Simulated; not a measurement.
Zr3Tl on several prototypes, a ranking of structure types by relaxed energy

Computed with the program's Python interface.

Script `zr3tl.py`:
```python
# -*- coding: utf-8 -*-
import logging
import sys
import warnings

import dft as az
import numpy as np
import spglib
from tabulate import tabulate

logging.basicConfig(stream=sys.stdout, format="[%(levelname)s] %(message)s")
log = logging.getLogger("dft_job")
log.setLevel(logging.INFO)


def cu3au(a_site, b_site, a):
    return (
        az.Lattice.cubic(a)
        .space_group(221)
        .atom(a_site, (0, 0, 0))
        .atom(b_site, (0, 0.5, 0.5))
    )


def reo3(A, B, a):
    return (
        az.Lattice.cubic(a)
        .space_group(221)
        .atom(A, (0, 0, 0))
        .atom(B, (0.5, 0, 0))
    )


def fe3al(first, second, a):
    return (
        az.Lattice.fcc(a)
        .space_group(225)
        .atom(first, (0, 0, 0))
        .atom(second, (0.5, 0.5, 0.5))
        .atom(second, (0.25, 0.25, 0.25))
        .primitive()
    )


def solve(name, crystal):
    calc = (
        crystal.calculation()
        .functional("PBEsol")
        .scf(max_iterations=200, extra_bands=6, lower_state_search="light")
        .basis(500)
        .kpoints(spacing=0.26)
        .occupations("gaussian", width=0.1)
        .stress()
        .band_table()
    )
    calc = calc.relax(force_tolerance=0.02, max_steps=40, cell=True)
    return calc.run(threads=1)


def volume_per_atom(outcome):
    return abs(np.linalg.det(outcome.lattice.cell_ang)) / len(outcome.lattice.sites)


def pressure_gpa(outcome):
    return float(np.trace(outcome.report["stress_gpa"]) / 3)


def space_group(outcome):
    sites = outcome.report["lattice"]["sites"]
    kinds = sorted({site["symbol"] for site in sites})
    cell = (outcome.lattice.cell_ang, [site["position_frac"] for site in sites], [kinds.index(site["symbol"]) for site in sites])
    return spglib.get_spacegroup(cell, symprec=0.01)

warnings.simplefilter("ignore", az.DeckWarning)

phases = {}
phases["Cu3Au"] = cu3au("Tl", "Zr", 4.47)
phases["ReO3"] = reo3("Tl", "Zr", 4.88)
phases["Fe3Al"] = fe3al("Tl", "Zr", 7.1)

done = {name: solve(name, crystal) for name, crystal in phases.items()}

energy = {name: o.report["energy_sigma0_ev"] / len(o.lattice.sites) for name, o in done.items()}
lowest = min(energy.values())
rows = [(name, len(o.lattice.sites), 1000 * (energy[name] - lowest), volume_per_atom(o), pressure_gpa(o), space_group(o)) for name, o in done.items()]
rows.sort(key=lambda row: row[2])
print(tabulate(rows, headers=["phase", "atoms", "dE (meV/atom)", "V (A^3/atom)", "P (GPa)", "space group"], floatfmt=".4f", tablefmt="github"))
```

```console
$ python zr3tl.py
| phase   |   atoms |   dE (meV/atom) |   V (A^3/atom) |   P (GPa) | space group   |
|---------|---------|-----------------|----------------|-----------|---------------|
| Cu3Au   |       4 |          0.0000 |        21.6054 |    0.0121 | Pm-3m (221)   |
| Fe3Al   |       4 |        157.5633 |        21.6195 |    0.0135 | Fm-3m (225)   |
| ReO3    |       4 |       2221.3254 |        39.2176 |    0.0110 | Pm-3m (221)   |
```

What to keep in mind:
- These settings explore the input space; cutoff and mesh may be short of convergence.
- No spin polarisation was allowed.
- Pressure is positive in compression.
- Spin-orbit coupling, which matters for elements this heavy, is left out.
- The cells are built on prototypes, so most aren't the phase found in nature. Rows bear the name of their start, and a relaxation keeps or raises the symmetry. Differences under about 40 meV an atom lie within the error of mesh and functional.
- Wall time of the script: 49 s on 1 thread of Arm Neoverse V2 (shared host), peak memory 0.52 GiB.

(A comment or docstring line of the script was reworded after the run, the code is as it ran; lines on the test bed's own set-up are left out of the output.)
